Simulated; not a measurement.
Input deck for the program, then the block of the output on the nuclei.

The cell is a structure deposited in the COD, its atoms then relaxed with PBE in this cell.

```yaml
crystal:
  lattice:
    - [8.864, 0.0, 0.0]
    - [0.0, 3.747, 0.0]
    - [0.0, 0.0, 14.02]
  atoms:
    - { symbol: Sn, position: [0.1662908232, 0.25, 0.9477621335] }
    - { symbol: Sn, position: [0.8337091768, 0.75, 0.0522378665] }
    - { symbol: Sn, position: [0.6662908232, 0.25, 0.5522378665] }
    - { symbol: Sn, position: [0.3337091768, 0.75, 0.4477621335] }
    - { symbol: Sn, position: [0.4901686059, 0.75, 0.8303497651] }
    - { symbol: Sn, position: [0.5098313941, 0.25, 0.1696502349] }
    - { symbol: Sn, position: [0.9901686059, 0.75, 0.6696502349] }
    - { symbol: Sn, position: [0.0098313941, 0.25, 0.3303497651] }
    - { symbol: S, position: [0.2891290617, 0.25, 0.7856674081] }
    - { symbol: S, position: [0.7108709383, 0.75, 0.2143325919] }
    - { symbol: S, position: [0.7891290617, 0.25, 0.7143325919] }
    - { symbol: S, position: [0.2108709383, 0.75, 0.2856674081] }
    - { symbol: S, position: [0.9806048558, 0.75, 0.8918605539] }
    - { symbol: S, position: [0.0193951442, 0.25, 0.1081394461] }
    - { symbol: S, position: [0.4806048558, 0.75, 0.6081394461] }
    - { symbol: S, position: [0.5193951442, 0.25, 0.3918605539] }
    - { symbol: S, position: [0.3426370504, 0.75, 0.0058856539] }
    - { symbol: S, position: [0.6573629496, 0.25, 0.9941143461] }
    - { symbol: S, position: [0.8426370504, 0.75, 0.4941143461] }
    - { symbol: S, position: [0.1573629496, 0.25, 0.5058856539] }
kpoints:
  mp_grid: { grid: [4, 9, 3] }
scf:
  occupations: { method: fermi_dirac, width: 0.02 }
hamiltonian:
  xc: pbe
  pseudopotentials: { kind: paw_fr }
output:
  forces: true
  stress: true
  populations: true
  efg:
    quadrupole_moments_barn: { Sn: -0.132, S: -0.0694 }
    contact_densities: true
magnetization:
  noncollinear: true
  spin_orbit: true
```

The quadrupole moment typed for Sn is that of the 23.9 keV Mössbauer state of ¹¹⁹Sn; the ground state has I = 1/2 and no quadrupole moment.

```sh
dft run input.yaml --threads 4 --pin off --max-ram 8192MiB --backend cpu --events-out ev --progress --plain --runs-dir out
```

Of the output, the block on the nuclei alone is shown; the set-up, the SCF iterations, energies, forces and stress are cut. One atom of each set with nearly equal values is shown.

```
--- PAW observables at the nuclei: V_zz in 10²¹ V/m², potentials from the cell's mean, atoms counted from 1 ---
  atom   1  Sn V_zz =    -2.755817   η = 0.7278   by run symmetry: allowed   C_q = +8.7959 MHz
            electrostatic potential = -8176.437542 V   contact ρ = 1239626.160163 e/Å³
  atom   5  Sn V_zz =   -12.300626   η = 0.7294   by run symmetry: allowed   C_q = +39.2605 MHz
            electrostatic potential = -8177.179507 V   contact ρ = 1239788.073554 e/Å³
  atom   9  S  V_zz =    +5.259838   η = 0.0624   by run symmetry: allowed   C_q = -8.8265 MHz
            electrostatic potential = -1634.817029 V   contact ρ = 19772.709166 e/Å³
  atom  13  S  V_zz =    -3.757353   η = 0.3109   by run symmetry: allowed   C_q = +6.3052 MHz
            electrostatic potential = -1634.505081 V   contact ρ = 19772.799390 e/Å³
  atom  17  S  V_zz =    -5.594028   η = 0.9008   by run symmetry: allowed   C_q = +9.3873 MHz
            electrostatic potential = -1634.673379 V   contact ρ = 19772.556833 e/Å³
```

Hardware: 4 threads of Arm Neoverse V1 (aarch64; 8 cores open to the job, memory cap 8.0 GiB, no GPU), a shared host with a load of 0.7 a core. Wall time 9.4 min, CPU time 37 min, peak memory 6.5 GiB.
